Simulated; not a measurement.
Relaxed bulk SrPb, space group Cmcm (No. 63):

```
Sr Pb
1.0
     2.56354   -6.20857    0.00000
     2.56354    6.20857    0.00000
     0.00000    0.00000    4.69860
Sr Pb
2 2
Direct
  0.86650 0.13350 0.25000
  0.13350 0.86650 0.75000
  0.58482 0.41518 0.25000
  0.41518 0.58482 0.75000
```

Miller indices refer to the conventional cell of Cmcm (No. 63), a = 5.127 Å, b = 12.417 Å, c = 4.699 Å, α = 90.00°, β = 90.00°, γ = 90.00°.

The (111) slab of 8 planes, 12.6 Å thick with 15 Å of vacuum as cut; outer planes SrPb (top) and SrPb (bottom).

Theory: DFT PBE, scalar-relativistic, plane waves, PAW. Plane waves to 420 eV, a k mesh through Γ of 5×6×1 on the computed 16-atom cell and Gaussian smearing (0.10 eV); no spin polarisation. A dipole correction removes the field between periodic images along c.

Results for the relaxed slab:

- Surface energy (mean of both faces): 0.67 J/m²
- Work function: 2.96 eV

Relaxation lowers the energy by 0.029 J/m² a face; the largest move is 0.320 Å.

```csv
plane (bottom to top),atoms,"spacing to next, bulk (Å)",relaxed (Å),change (%),rumpling (Å)
1,SrPb,2.397,2.346,-2.1,0.022
2,SrPb,0.940,0.905,-3.7,0.311
3,SrPb,2.397,2.429,+1.3,0.293
4,SrPb,0.940,0.936,-0.4,0.088
5,SrPb,2.397,2.429,+1.3,0.088
6,SrPb,0.940,0.905,-3.7,0.293
7,SrPb,2.397,2.346,-2.1,0.311
8,SrPb,,,,0.022
```

Slabs this thin can still miss converged surface energies by a few hundredths of a J/m² and work functions by about a tenth of an eV. The cut goes through a narrower spacing than the widest between these planes, so another termination is probably cheaper.

Spin-orbit coupling is left out, which matters for the bands of heavy elements. The CrB structure is a prototype's; whether SrPb takes it wasn't checked.

γ = (E_slab − N·E_bulk)/2A = 3.731 eV / (2 × 44.83 Å²) = 41.6 meV/Å² = 0.67 J/m², with N = 16 atoms.

Wall time of the runs, where recorded: PBE single point (2 runs, 4 to 16 atoms), 8.3 to 80 s each; PBE cell relaxation (4 atoms), 77 s; PBE relaxation (16 atoms), 7.1 min. They ran on 4 threads of Intel Xeon Platinum 8259CL (Skylake/Cascade Lake). Launch command: `dft run input.yaml --threads 4 --pin off --max-ram 7168MiB --backend cpu --events-out ev --progress --plain --runs-dir out`. Each time covers all that its run computed. The hosts were shared, and the program was a development build.
